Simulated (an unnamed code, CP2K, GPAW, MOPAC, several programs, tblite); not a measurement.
# InSb from cheap methods to r2SCAN

Aim: run InSb through methods of unlike cost and see what each gets.

Computed with MOPAC, tblite, CP2K, GPAW, the unnamed code (versions at each run) (no spin polarisation, static lattice; gaps from single points on the cell relaxed beforehand with r²SCAN, unless a step's input says otherwise).

4 further runs of the same task are left out: 1 that didn't finish, 3 set aside as unsound or not needed.

### 1 Starting point

Symmetry: P6_3mc, No. 186, hexagonal system. Conventional cell: a = 4.625 Å, b = 4.625 Å, c = 7.610 Å, α = 90.00°, β = 90.00°, γ = 120.00°. In (site symmetry 3m) is surrounded by 4 Sb at 2.84 to 2.85 Å. Sb (site symmetry 3m) has 4 In at 2.84 to 2.85 Å as nearest neighbours.

As a file:

```
CELL_PARAMETERS angstrom
4.62472 0.00000 0.00000
-2.31236 4.00512 0.00000
0.00000 0.00000 7.61007
ATOMIC_POSITIONS crystal
In 0.33333 0.66667 0.00049
In 0.66667 0.33333 0.50049
Sb 0.33333 0.66667 0.37451
Sb 0.66667 0.33333 0.87451
```

The structure type (wurtzite) is imposed and need not be the compound's stable one.

**Question.** The methods are PM6, PM7, GFN2-xTB (tblite), PBE/DZVP, PBE/single-zeta, PBE/SZV, coarse PBE, PBE, r2SCAN. What gap does r2SCAN give on this cell, and which other methods (full PBE left aside) come nearest to r2SCAN and farthest in gap, volume and bulk modulus?

| quantity | value |
| --- | --- |
| r2SCAN | gap 0.05 eV, 35.24 Å³/atom, B₀ 42 GPa |
| gap: nearest and farthest of the other methods | GFN2-xTB (tblite) (-0.00 eV), PM6 (+6.08 eV) |
| volume: nearest and farthest of the other methods | PBE/DZVP (+4.9 %), PM7 (-10.8 %) |
| bulk modulus: nearest and farthest of the other methods | PBE/SZV (-6 %), PM7 (+118 %) |

For the gap, of the 7 methods compared (full PBE left aside), GFN2-xTB (tblite) comes nearest to r2SCAN and PM6 is farthest. For the volume, of the 3 methods compared (full PBE left aside), PBE/DZVP comes nearest to r2SCAN and PM7 is farthest. Among the 3 methods compared for the bulk modulus (full PBE left aside), PBE/SZV is nearest to r2SCAN and PM7 farthest. A minimal basis or a coarse cutoff and mesh shifts results by its own error, so closeness to r2SCAN can be chance. Cluster runs see only the k-points that fold onto the zone centre, so their gaps can miss the band edges. No volume is given for PM6, GFN2-xTB (tblite), PBE/single-zeta, coarse PBE, which can hide a larger miss. CPU times on this cell: r2SCAN, 25 s. r2SCAN is a yardstick, not the truth. Spin-orbit coupling is left out throughout, and with elements this heavy it can close so small a gap.

Hardware used for the timed runs behind this: 2 threads of Arm Neoverse V1. The hosts were shared, and the unnamed code was a development build.
